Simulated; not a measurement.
# AlIn3As4: the band gap up the ladder of functionals

The task here is to estimate one member of a computed series from the others.

Code: an electronic-structure code. PAW datasets, plane waves. All values are calculated for a non-magnetic cell, which may be hypothetical.

### The system as given

The cell was relaxed beforehand with r2SCAN.

Space group Amm2 (No. 38), orthorhombic; a = 4.241 Å, b = 8.484 Å, c = 11.993 Å in the conventional setting, 26.97 Å³ an atom. Al has 4 As at 2.49–2.53 Å; In has 4 As at 2.61–2.66 Å; In has 4 As at 2.60–2.63 Å; As has 2 Al at 2.53 Å and 2 In at 2.66 Å; As has 1 Al at 2.49 Å and 3 In at 2.63–2.64 Å.

Structure file:

```cif
data_structure
_symmetry_space_group_name_H-M 'P 1'
_symmetry_Int_Tables_number 1
_cell_length_a 4.2414
_cell_length_b 7.3451
_cell_length_c 7.3451
_cell_angle_alpha 70.550
_cell_angle_beta 90.000
_cell_angle_gamma 90.000
_cell_volume 215.76
loop_
_atom_site_label
_atom_site_type_symbol
_atom_site_fract_x
_atom_site_fract_y
_atom_site_fract_z
_atom_site_occupancy
Al1 Al 0.00000 0.00013 0.00013 1
In1 In 0.50000 0.00136 0.49889 1
In2 In 0.50000 0.49889 0.00136 1
In3 In 0.00000 0.49918 0.49918 1
As1 As 0.50000 0.11465 0.11465 1
As2 As 0.00000 0.11957 0.64120 1
As3 As 0.00000 0.64120 0.11957 1
As4 As 0.50000 0.62500 0.62500 1
```

Set-up of the first run:

input.yaml

```yaml
crystal:
  lattice:
    - [4.2413568333, 0.0, 0.0]
    - [0.0, 4.2417924483, 5.9964621524]
    - [0.0, -4.2417924483, 5.9964621524]
  atoms:
    - { symbol: Al, position: [0.0, 0.0001324616, 0.0001324616] }
    - { symbol: In, position: [0.5, 0.0013647871, 0.4988904923] }
    - { symbol: In, position: [0.5, 0.4988904923, 0.0013647871] }
    - { symbol: In, position: [0.0, 0.4991827802, 0.4991827802] }
    - { symbol: As, position: [0.5, 0.1146539972, 0.1146539972] }
    - { symbol: As, position: [0.0, 0.1195718004, 0.6412019023] }
    - { symbol: As, position: [0.0, 0.6412019023, 0.1195718004] }
    - { symbol: As, position: [0.5, 0.625001779, 0.625001779] }
kpoints:
  mp_grid: { grid: [6, 4, 4] }
  band_path:
    path:
      - [[0.0, 0.0, 0.0], [0.0, 0.5, 0.5], [0.0, 0.6249024961449, 0.3750975038551]]
      - [[0.0, 0.3750975038551, -0.3750975038551], [0.0, 0.0, 0.0], [0.5, 0.0, 0.0], [0.5, 0.3750975038551, -0.3750975038551]]
      - [[0.5, 0.6249024961449, 0.3750975038551], [0.5, 0.5, 0.5], [0.0, 0.5, 0.5]]
      - [[0.0, 0.0, 0.0], [0.0, 0.5, 9.30884662654e-18], [0.5, 0.5, 9.30884662654e-18], [0.5, 0.0, 0.0], [0.5, 0.5, 0.5]]
    npoints: 10
hamiltonian:
  xc: pbe
scf:
  occupations: { method: fermi_dirac, width: 0.02 }
  n_extra_bands: 6
output:
  forces: true
  stress: true
  eigenvalues: true
```

The run is started by

```bash
$ dft run input.yaml --threads 4 --pin off --max-ram 6451MiB --backend cpu --events-out ev --progress --plain --runs-dir out
```

Among the steps run: Band structure with PBE; r2SCAN; Single point with HSE06; PBE+SOC at the same geometry.

One of the session's tables, all rows but one given; the rest of the session is left out.

```
  level  gap (eV)
    PBE         ?
 r2SCAN      0.57
  HSE06      0.87
PBE+SOC      0.02
```

**Question.** Estimate the row for PBE.

**Answer.** gap (eV): 0.10. In the column «gap (eV)» it lies between PBE+SOC (0.02) and r2SCAN (0.57).

Meshes: PBE 6×4×4, r2SCAN 6×4×4, HSE06 4×2×2, PBE+SOC 6×4×4

Against HSE06, PBE is short by 0.77 eV, at 11 % of it, and r2SCAN 65 %.

To keep in mind: Warnings in the runs' records: stress scf threshold loose, stress exchange threshold loose.

Timing: 4 timed runs behind this (inputs of 8 atoms) took 21 s to 1.7 min of wall time each, on 4 threads of Arm Neoverse V2. Among them: r2SCAN single point, 21 s; PBE band structure, 22 s; HSE06 single point, 1.7 min. This isn't a like-for-like benchmark. The hosts were shared, so the times are rough. The program was a development build.
